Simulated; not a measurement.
# InAs: the cost of one run

Method: DFT PBE+D3(BJ), scalar-relativistic, plane waves, PAW.

25 further runs of the same task are left out: 25 set aside as unsound or not needed.

## (1) The starting structure

Symmetry: Cm, No. 8, monoclinic system. The conventional cell has a = 7.509 Å, b = 4.335 Å, c = 18.839 Å, α = 90.00°, β = 90.00°, γ = 90.00°. In (site symmetry m) has 3 As at 2.59 Å as nearest neighbours. As (site symmetry m) has 3 In at 2.59 Å as nearest neighbours.

Coordinates:

```
In As
1.0
     4.33536    0.00000    0.00000
    -2.16768    3.75453    0.00000
     0.00000    0.00000   18.83906
In As
2 2
Direct
  0.33333 0.66667 0.27440
  0.11111 0.88889 0.49254
  0.66667 0.33333 0.23887
  0.44444 0.55556 0.45700
```

This is the geometry of the first run shown, built on a cell relaxed beforehand with the same method.

## (2) The scan

Atoms count from 1 in the order of the input.

The upper layer of a bilayer is slid along a line and lifted, both layers rigid.

The axes are (1) slide of the upper layer along the long diagonal of the hexagonal surface cell, from As4 above In1: 9 values from 0.00 to 6.67 Å, periodic; (2) distance between the facing planes of atoms: 6 values from 3.44 to 5.24 Å.

Nothing else is relaxed. Energies count from the two layers apart. Points are written as (first, second).

## (3) Grid point (0.83 Å, 3.44 Å)

The cell repeats along c, and a dipole correction in the vacuum removes the field between the copies.

Contents of input.yaml:

```yaml
crystal:
  lattice:
    - [4.3353559979, 0.0, 0.0]
    - [-2.167677999, 3.7545284287, 0.0]
    - [0.0, 0.0, 18.839061543]
  atoms:
    - { symbol: In, position: [0.3333333333, 0.6666666667, 0.2744048986] }
    - { symbol: As, position: [0.6666666667, 0.3333333333, 0.2388654015] }
    - { symbol: In, position: [0.1111111111, 0.8888888889, 0.4925437247] }
    - { symbol: As, position: [0.4444444444, 0.5555555556, 0.4570042277] }
basis:
  ecutwfc: 420
kpoints:
  mp_grid: { grid: [6, 6, 1] }
hamiltonian:
  xc: pbe
  pseudopotentials: { kind: paw, paw: { folder: soft_1 } }
  dispersion: d3bj
scf:
  occupations: { method: gaussian, width: 0.05 }
output:
  forces: true
  eigenvalues: true
  write_density: true
  write_potential: true
  elf: true
  volumetric_format: npy
efield:
  axis: 3
  dipole_correction: true
  ramp_width: 0.04
```

Launch:

```
$ dft run input.yaml --threads 1 --pin off --max-ram 3072MiB --backend cpu --events-out ev --progress --plain --runs-dir out
```

**Question.** How long does this run take on 1 thread of Intel Xeon Platinum 8488C (Sapphire Rapids), shared host, and how much memory does it need?

About 21 s, with a peak of 0.54 GiB.
